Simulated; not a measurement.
# CdHgTe2 and its competing phases

All numbers below come from DFT PBE, scalar-relativistic, plane waves, PAW. Settings: cutoff 420 eV, Γ-centred meshes spaced at most about 0.3 Å⁻¹, and about 0.25 Å⁻¹ or finer for metals (2π included), Gaussian smearing. No spin polarisation.

The zero of energy is the elements' standard structures at the same level; no fitted shifts are applied. The references include crystalline Hg.

All energies are static (0 K, no zero-point motion). For metals, differences of a few meV/atom aren't resolved. Spin–orbit coupling, which can matter for Hg and Te, is left out. The reference form of Te is held partly by dispersion forces, which this level lacks.

The competitors are the elements and 9 reference phases of this chemical system (from databases or known types, among them Cd2Hg, Cd3Hg, CdHg, CdHg2, CdHg3, CdHgTe2, CdTe, HgTe), relaxed at the same level; other known phases may be missing.

The candidate was reached from: Cd and Hg ordered on zinc blende sites.

```
Cd Hg Te
1.0
     4.69499    0.00000    0.00000
     0.00000    4.69499    0.00000
     0.00000    0.00000    6.62158
Cd Hg Te
1 1 2
Direct
  0.50000 0.50000 0.50000
  0.00000 0.00000 0.00000
  0.50000 0.00000 0.25165
  0.00000 0.50000 0.74835
```

The lowest competing mixture at this composition:

| phase | space group | source | share of atoms | ΔE_f (eV/atom) |
| --- | --- | --- | --- | --- |
| CdTe | F-43m (No. 216) | COD | 0.5000 | -0.464 |
| HgTe | F-43m (No. 216) | Materials Project | 0.5000 | -0.175 |

Q: What are the hull's energy here, the candidate's formation energy and its margin?

A: The hull lies at -0.320 eV/atom, the weighted sum of the last column. The candidate has -0.316 eV/atom, which is level with it within the noise. The candidate matches no cell in the subsets of the Crystallography Open Database and the Materials Project at hand.
